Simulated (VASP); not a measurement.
# CuO in VASP: further runs

The runs below take CuO through relaxation of the atoms, single point, with PBE+D3(BJ).

Program: VASP 6.6.1. These are calculated values, not measurements. Logs are shortened: lines on timing, memory, paths and dates and some standing lists are left out, and cuts for length are marked.

## (1) Starting point

The cell holds a slab with vacuum, 4 atoms: a = 3.878 Å, b = 3.878 Å, c = 30.000 Å, α = 90.00°, β = 90.00°, γ = 90.00°.

The cell was built by a generator and needn't be a form met in nature.

## (2) Relaxation of the atoms, PBE+D3(BJ) (biaxial strain +0.070, atoms relaxed)

Input file INCAR:

```
ALGO     = Normal         # electronic algorithm
DIPOL    = 0.5 0.5 0.500
EDIFF    = 1E-6           # SCF threshold, eV
EDIFFG   = -0.01          # ionic threshold
ENCUT    = 520            # plane-wave cutoff, eV
GGA      = PE             # functional
IBRION   = 2              # ionic algorithm
IDIPOL   = 3            
ISIF     = 2              # what is computed and relaxed
ISMEAR   = 0              # smearing method
IVDW     = 12             # dispersion correction
LASPH    = T              # aspherical terms in the spheres
LCHARG   = F              # write CHGCAR
LDIPOL   = T            
LREAL    = F              # projectors in reciprocal space
LWAVE    = F              # write WAVECAR
NELM     = 100            # most SCF steps
NSW      = 60             # ionic steps
PREC     = Accurate       # precision mode
SIGMA    = 0.1            # smearing width, eV
```

Input file KPOINTS:

```
k-points
0
Gamma
  12 12 1
```

Input file POSCAR:

```
CuO
1.0
    4.1499678378      0.0000000000      0.0000000000
    0.0000000000      4.1499678378      0.0000000000
    0.0000000000      0.0000000000     30.0000000000
Cu O
2 2
Direct
    0.0000000000      0.0000000000      0.5000000000
    0.5000000000      0.5000000000      0.5000000000
    0.0000000000      0.5000000000      0.4999089072
    0.5000000000      0.0000000000      0.5000910928
```

Potentials or basis: VASP PAW PBE potentials, release 64 (Cu, O).

Command:

```sh
> cat potpaw_PBE.64/Cu/POTCAR potpaw_PBE.64/O/POTCAR > POTCAR
> mpirun -np 1 vasp_std > vasp.out
```

OUTCAR:

```text
EDIFF = 1E-6
   EDIFFG = -0.01
   ENCUT = 520
   GGA = PE
   IBRION = 2
   ISIF = 2
   ISMEAR = 0
   IVDW = 12
   LASPH = T
   LREAL = F
   NELM = 100
   NSW = 60
   PREC = Accurate
 IVDW          = 12

 ion  position               nearest neighbor table
   1  0.000  0.000  0.500-   3 2.07   4 2.07   3 2.07   4 2.07
   2  0.500  0.500  0.500-   3 2.07   4 2.07   4 2.07   3 2.07
   3  0.000  0.500  0.500-   1 2.07   2 2.07   1 2.07   2 2.07
   4  0.500  0.000  0.500-   1 2.07   2 2.07   2 2.07   1 2.07

  LATTYP: Found a simple tetragonal cell.
 ALAT       =     4.1499678378
 C/A-ratio  =     7.2289716867

  Lattice vectors:

 A1 = (   4.1499678378,   0.0000000000,   0.0000000000)
 A2 = (   0.0000000000,   4.1499678378,   0.0000000000)
 A3 = (   0.0000000000,   0.0000000000,  30.0000000000)

Analysis of symmetry for initial positions (statically):
=====================================================================
 Subroutine PRICEL returns:
 Original cell was already a primitive cell.

 Routine SETGRP: Setting up the symmetry group for a
 simple tetragonal supercell.

 Subroutine GETGRP returns: Found 16 space group operations
 (whereof  8 operations were pure point group operations)
 out of a pool of 16 trial point group operations.

The static configuration has the point symmetry D_2d.
 The point group associated with its full space group is D_4h.

Analysis of symmetry for dynamics (positions and initial velocities):
=====================================================================
 Subroutine PRICEL returns:
 Original cell was already a primitive cell.

 Routine SETGRP: Setting up the symmetry group for a
 simple tetragonal supercell.

 Subroutine GETGRP returns: Found 16 space group operations
 (whereof  8 operations were pure point group operations)
 out of a pool of 16 trial point group operations.

The dynamic configuration has the point symmetry D_2d.
 The point group associated with its full space group is D_4h.

 Subroutine INISYM returns: Found 16 space group operations
 (whereof  8 operations are pure point group operations),
 and found     1 'primitive' translations

----------------------------------------------------------------------------------------

                                     Primitive cell

  volume of cell :     516.6670

  direct lattice vectors                    reciprocal lattice vectors
     4.149967838  0.000000000  0.000000000     0.240965723  0.000000000  0.000000000
     0.000000000  4.149967838  0.000000000     0.000000000  0.240965723  0.000000000
     0.000000000  0.000000000 30.000000000     0.000000000  0.000000000  0.033333333

  length of vectors
     4.149967838  4.149967838 30.000000000     0.240965723  0.240965723  0.033333333

  position of ions in fractional coordinates (direct lattice)
     0.000000000  0.000000000  0.500000000
     0.500000000  0.500000000  0.500000000
     0.000000000  0.500000000  0.499908907
     0.500000000  0.000000000  0.500091093

  ion indices of the primitive-cell ions
   primitive index   ion index
                 1           1
                 2           2
                 3           3
                 4           4

----------------------------------------------------------------------------------------

 KPOINTS: k-points

Automatic generation of k-mesh.
 Grid dimensions read from file:
 generate k-points for:   12   12    1

 Generating k-lattice:

  Cartesian coordinates                     Fractional coordinates (reciprocal lattice)
     0.020080477  0.000000000  0.000000000     0.083333333  0.000000000  0.000000000
     0.000000000  0.020080477  0.000000000     0.000000000  0.083333333  0.000000000
     0.000000000  0.000000000  0.033333333     0.000000000  0.000000000  1.000000000

  Length of vectors
     0.020080477  0.020080477  0.033333333

  Shift w.r.t. Gamma in fractional coordinates (k-lattice)
     0.000000000  0.000000000  0.000000000

 Subroutine IBZKPT returns following result:
 ===========================================

 Found     28 irreducible k-points:

 Following reciprocal coordinates:
            Coordinates               Weight
  0.000000  0.000000  0.000000      1.000000
  0.083333  0.000000  0.000000      4.000000
  0.166667  0.000000  0.000000      4.000000
  0.250000  0.000000  0.000000      4.000000
  0.333333  0.000000  0.000000      4.000000
  0.416667  0.000000  0.000000      4.000000
[... 16 lines left out ...]
  0.333333  0.333333  0.000000      4.000000
  0.416667  0.333333  0.000000      8.000000
 [... further k-points ...]
   k-points           NKPTS =     28   k-points in BZ     NKDIM =     28   number of bands    NBANDS=     21
   number of dos      NEDOS =    301   number of ions     NIONS =      4
   total plane-waves  NPLWV = 229376
   dimension x,y,z NGX =    32 NGY =   32 NGZ =  224
   dimension x,y,z NGXF=    64 NGYF=   64 NGZF=  448
   ions per type =               2   2
   NGX,Y,Z   is equivalent  to a cutoff of  12.82, 12.82, 12.41 a.u.
   NGXF,Y,Z  is equivalent  to a cutoff of  25.64, 25.64, 24.83 a.u.
 SYSTEM =  unknown system
   PREC   = accura    normal or accurate (medium, high low for compatibility)
   ISTART =      0    job   : 0-new  1-cont  2-samecut
   ICHARG =      2    charge: 1-file 2-atom 10-const
   ISPIN  =      1    spin polarized calculation?
   LNONCOLLINEAR =      F non collinear calculations
   LSORBIT =      F    spin-orbit coupling
   LASPH  =      T    aspherical Exc in radial PAW
   ENCUT  =  520.0 eV  38.22 Ry    6.18 a.u.   7.72  7.72 55.78*2*pi/ulx,y,z
   NELM   =    100;   NELMIN=  2; NELMDL= -5     # of ELM steps
   EDIFF  = 0.1E-05   stopping-criterion for ELM
   LREAL  =      F    real-space projection
   EDIFFG = -.1E-01   stopping-criterion for IOM
   NSW    =     60    number of steps for IOM
   IBRION =      2    ionic relax: 0-MD 1-quasi-New 2-CG
   NFREE  =      1    steps in history (QN), initial steepest desc. (CG)
   ISIF   =      2    stress and relaxation
   ISYM   =      2    0-nonsym 1-usesym 2-fastsym
   POTIM  = 0.5000    time-step for ionic-motion
   TEBEG  =    0.0;   TEEND  =   0.0 temperature during run
   PSTRESS=    0.0 pullay stress
   NELECT =      34.0000    total number of electrons
   NUPDOWN=      -1.0000    fix difference up-down
   EMIN   =  10.00;   EMAX   =-10.00  energy-range for DOS
   EFERMI =   0.00;   METHOD = LEGACY
   ISMEAR =     0;   SIGMA  =   0.10  broadening in eV -4-tet -1-fermi 0-gaus
   EFERMI_NEDOS =   21; number of points for ismear=-14 and -15
   IALGO  =     38    algorithm
   IMIX   =      4    mixing-type and parameters
     AMIX     =   0.40;   BMIX     =  1.00
     AMIX_MAG =   1.60;   BMIX_MAG =  1.00
  volume/ion in A,a.u.               =     129.17       871.66
  Fermi-wavevector in a.u.,A,eV,Ry     =   0.660943  1.249002  5.943652  0.436846
  Thomas-Fermi vector in A             =   1.733549
   LORBIT       =      0    0 simple, 1 ext, 2 COOP (PROOUT), +10 PAW based schemes
   GGA     = PE    functional components
   LHFCALC =     F    Hartree Fock is set to
   AEXX    =    0.0000 exact exchange contribution
   IVDW    =    12    specifies the selected vdW correction
   LEPSILON=     F    determine dielectric tensor
   LRPA    =     F    only Hartree local field effects (RPA)
 conjugate gradient relaxation of ions
 non-spin polarized calculation
 Gauss-broadening in eV      SIGMA  =   0.10
  energy-cutoff  :      520.00
  volume of cell :      516.67
 maximum number of plane-waves:     13972
 NGX is ok and might be reduce to    32
   NGX = 15   NGY = 15   NGZ =111

 number of electron      34.0000012 magnetization

 dipolmoment           0.000000      0.000000      0.000000 electrons x Angstroem

 Free energy of the ion-electron system (eV)
  ---------------------------------------------------
  ext. energy  EPLUGINS =         0.00000000
  ---------------------------------------------------
  free energy    TOTEN  =       -18.44954465 eV

  energy without entropy =      -18.43070667  energy(sigma->0) =      -18.44012566

 E-fermi :  -4.9149     XC(G=0):  -1.4266

 val. band max:       -4.9436270276   @ k =   0.2500   0.1667   0.0000
 cond. band min:      -4.9042974139   @ k =   0.4167   0.4167   0.0000
 fundamental gap:      0.0393296137
 Fermi energy:        -4.9148998427

 k-point     1 :       0.0000    0.0000    0.0000
  band No.  band energies     occupation
      1     -22.4417      2.00000
      2     -21.6106      2.00000
      3      -8.9079      2.00000
      4      -8.9079      2.00000
      5      -7.3945      2.00000
      6      -7.3865      2.00000
[... 13 lines left out ...]
     20      -0.0457      0.00000
     21       0.7417      0.00000

 k-point     2 :       0.0833    0.0000    0.0000
  band No.  band energies     occupation
      1     -22.4221      2.00000
      2     -21.6174      2.00000
      3      -9.0062      2.00000
      4      -8.9016      2.00000
      5      -7.5080      2.00000
      6      -7.4180      2.00000
[... 13 lines left out ...]
     20      -0.0056      0.00000
     21       0.8044      0.00000

 k-point     3 :       0.1667    0.0000    0.0000
  band No.  band energies     occupation
      1     -22.3653      2.00000
      2     -21.6391      2.00000
      3      -9.2373      2.00000
      4      -8.8809      2.00000
      5      -7.9126      2.00000
      6      -7.7321      2.00000
[... 13 lines left out ...]
     20       0.1126      0.00000
     21       0.9921      0.00000
[... 457 lines left out ...]
 k-point    23 :       0.3333    0.3333    0.0000
  band No.  band energies     occupation
      1     -21.9737      2.00000
      2     -21.7532      2.00000
      3     -10.3087      2.00000
      4      -9.9941      2.00000
      5      -9.0644      2.00000
      6      -8.8078      2.00000
[... 13 lines left out ...]
     20       0.9511      0.00000
     21       1.9141      0.00000

 k-point    24 :       0.4167    0.3333    0.0000
  band No.  band energies     occupation
      1     -21.8983      2.00000
      2     -21.7833      2.00000
      3     -10.4213      2.00000
      4     -10.2601      2.00000
      5      -9.0584      2.00000
      6      -8.9295      2.00000
[... 13 lines left out ...]
     20       1.1396      0.00000
     21       1.6319      0.00000

 [... further k-points ...]

------------------------ aborting loop because EDIFF is reached ----------------------------------------

 vacuum level on the upper side and lower side of the slab       (xc-potential included)        -0.006        -0.006

 Edisp (eV)   -0.37179

 E8    (eV) :    -0.1515

  FORCE on cell =-STRESS in cart. coord.  units (eV):
  Direction    XX          YY          ZZ          XY          YZ          ZX
  --------------------------------------------------------------------------------------
  -------------------------------------------------------------------------------------
  Total      -9.07824    -9.07824    -0.05816     0.00000     0.00000     0.00000
  in kB     -28.15150   -28.15150    -0.18035     0.00000     0.00000     0.00000
  external pressure =      -18.83 kB  Pullay stress =        0.00 kB

 VOLUME and BASIS-vectors are now :
 -----------------------------------------------------------------------------
  energy-cutoff  :      520.00
  volume of cell :      516.67
      direct lattice vectors                 reciprocal lattice vectors
     4.149967838  0.000000000  0.000000000     0.240965723  0.000000000  0.000000000
     0.000000000  4.149967838  0.000000000     0.000000000  0.240965723  0.000000000
     0.000000000  0.000000000 30.000000000     0.000000000  0.000000000  0.033333333

 POSITION                                       TOTAL-FORCE (eV/Angst)
 -----------------------------------------------------------------------------------
      0.00000      0.00000     15.00000        -0.000000      0.000000      0.000000
      2.07498      2.07498     15.00000         0.000000      0.000000      0.000000
      0.00000      2.07498     14.99727        -0.000000      0.000000      0.004367
      2.07498      0.00000     15.00273         0.000000      0.000000     -0.004367
 -----------------------------------------------------------------------------------
    total drift:                                0.000000      0.000000      0.000000

  FREE ENERGIE OF THE ION-ELECTRON SYSTEM (eV)
  ---------------------------------------------------
  free  energy   TOTEN  =       -18.8213358393 eV

  energy  without entropy=      -18.8024978662  energy(sigma->0) =      -18.81191685

 reached required accuracy - stopping structural energy minimisation

 vacuum level on the upper side and lower side of the slab         0.810         0.810
```

Run time: 4.3 min. Hardware: 1 thread of Intel Xeon 6975P-C (Granite Rapids), shared host; peak memory 0.67 GiB.

What came out:

* Free energy: -18.8213 eV
* Largest force after relaxing: 0.004 eV/Å
* Band gap on the k mesh: none (metal or under the smearing width)
* Dispersion energy per atom: -0.093 eV

Forces in eV/Å, atoms in the order of the input:
```
Cu   0.000  0.000  0.000
Cu   0.000  0.000  0.000
O    0.000  0.000  0.004
O    0.000  0.000 -0.004
```

Final structure:
```cif
data_structure
_symmetry_space_group_name_H-M 'P 1'
_symmetry_Int_Tables_number 1
_cell_length_a 4.1500
_cell_length_b 4.1500
_cell_length_c 30.0000
_cell_angle_alpha 90.000
_cell_angle_beta 90.000
_cell_angle_gamma 90.000
_cell_volume 516.67
loop_
_atom_site_label
_atom_site_type_symbol
_atom_site_fract_x
_atom_site_fract_y
_atom_site_fract_z
_atom_site_occupancy
Cu1 Cu 0.00000 0.00000 0.50000 1
Cu2 Cu 0.50000 0.50000 0.50000 1
O1 O 0.00000 0.50000 0.49991 1
O2 O 0.50000 0.00000 0.50009 1
```

Levels at points of the mesh, in eV from the Fermi level:
```tsv
k point	band 14	band 15	band 16	band 17	band 18	band 19	band 20	band 21
(0.00, 0.00, 0.00)	-1.38	-1.33	-1.30	-1.18	-1.09	2.31	4.87	5.66
(0.50, 0.00, 0.00)	-1.08	-0.47	-0.47	-0.43	-0.43	5.59	5.59	6.23
(0.50, 0.50, 0.00)	-0.96	0.05	0.05	1.54	1.54	6.27	6.27	7.43
```

Caveat: the relaxation stopped at its first step, so nothing moved; the run has no spin polarisation; semilocal functionals often make such compounds metallic where correlation or magnetic order opens a gap, which also shifts bond lengths.

## (3) Single point, PBE+D3(BJ)

Input file INCAR:

```
SYSTEM = CuO
PREC = Accurate ; ENCUT = 520
EDIFF = 1E-6 ; ISMEAR = 0
SIGMA = 0.1 ; LREAL = .False.
LASPH = .True. ; NELM = 100
ALGO = Normal ; ISIF = 2
LWAVE = .False. ; LCHARG = .False.
LDIPOL = .True. ; IDIPOL = 3
DIPOL = 0.5 0.5 0.500 ; GGA = PE
IVDW = 12 ; NBANDS = 25
```

Input file KPOINTS:

```
regular mesh
0
Gamma
  12 12 1
  0 0 0
```

Edit POSCAR of step 2 so:

```diff
@@ -2,4 +2,4 @@
 1.0
-    4.1499678378      0.0000000000      0.0000000000
-    0.0000000000      4.1499678378      0.0000000000
+    3.8784746148      0.0000000000      0.0000000000
+    0.0000000000      3.8784746148      0.0000000000
     0.0000000000      0.0000000000     30.0000000000
```

Potentials or basis: VASP PAW PBE potentials, release 64 (Cu, O).

Command:

```sh
> cat potpaw_PBE.64/Cu/POTCAR potpaw_PBE.64/O/POTCAR > POTCAR
> mpirun -np 1 vasp_std > vasp.out
```

Wall time 4.4 min (1 thread of AMD EPYC 9R45 (Zen 5), shared host); peak memory 0.62 GiB.

It converged, with:

```
Free energy                : -19.4708 eV
Band gap on the k mesh     : none (metal or under the smearing width)
Dispersion energy per atom : -0.107 eV
```

Levels at points of the mesh, in eV from the Fermi level:
| k point | band 15 | band 16 | band 17 | band 18 | band 19 | band 20 | band 21 | band 22 |
| --- | --- | --- | --- | --- | --- | --- | --- | --- |
| (0.00, 0.00, 0.00) | -1.73 | -1.67 | -1.56 | -1.16 | 2.76 | 4.49 | 5.25 | 5.50 |
| (0.50, 0.00, 0.00) | -0.62 | -0.62 | -0.41 | -0.41 | 6.01 | 6.01 | 6.11 | 6.11 |
| (0.50, 0.50, 0.00) | 0.00 | 0.00 | 2.02 | 2.02 | 6.11 | 6.11 | 8.04 | 8.04 |

Caveat: the run has no spin polarisation; semilocal functionals often make such compounds metallic where correlation or magnetic order opens a gap, which also shifts bond lengths. With open d or f shells a metallic result of PBE can be an artefact of self-interaction; +U or a hybrid may open a gap.

[end of part 1 of 2]
